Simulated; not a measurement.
# What DFT gives for Rb₂NaInAs₂

```
Na As In Rb
1.0
    -0.08310   -0.01916    7.02941
     7.01544    0.00675   -0.08296
     3.55689    7.96175   -3.57778
Na As In Rb
2 4 2 4
Cartesian
  6.8242 0.1463 1.6637
  3.4796 7.8778 1.7322
  5.0507 1.5204 3.4738
  5.4597 6.2810 -0.1257
  8.5687 6.2859 3.4088
  1.9908 1.5608 -0.1153
  3.5308 -0.0080 5.3362
  3.5753 0.0372 1.8346
  5.1488 5.1314 3.4825
  5.3576 2.8712 -0.1071
  1.6451 2.8043 3.5469
  8.7988 5.2203 -0.0212
```

The numbers come from plane-wave PAW DFT: r2SCAN, no spin polarisation, 500 eV, 3×3×3 (shifted by 0.5, 0, 0 steps) k points, fermi-dirac occupations (width 0.1 eV). Nothing was relaxed.

Electronic structure: The gap on the k mesh is 1.46 eV; the mesh may miss the band edges, so the true gap of this level can be smaller.
Contacts: As–In at 2.66 Å: least valence density 0.38 e/Å³ and ELF 0.42 there. Na–As at 2.88 Å: least valence density 0.11 e/Å³ and ELF 0.06 there, a closed-shell (ionic or weak) contact. Na–In at 3.26 Å: least valence density 0.06 e/Å³ and ELF 0.05 there, a closed-shell (ionic or weak) contact. Both are smooth PAW fields, read partly inside the augmentation spheres.
Forces: The largest is on As4: 1.16 eV/Å, components (0.53, 1.03, 0.09). It makes 42° with the line to a nearest neighbour, In8 at 2.89 Å, pointing towards it.
Band edges: Within 0.7 eV of the edges, the states project mainly on As p (92 %) below the gap and on As p (38 %), In s (29 %) and Rb s (14 %) above it.
Charges: Bader charges in e: Rb +0.74, Na +0.80, In +0.58, As -1.46 to -1.41. In the mean Na gives up most and As takes most.

Origin: a known structure type with other elements, at an estimated volume, so it need not be a known compound. Caveats: an odd or shifted mesh can miss the band edges, so this level's true gap may be smaller.

The run behind this (12 atoms in its input) took 2.3 min (wall time) on one thread (processor not recorded). The program was a development build.
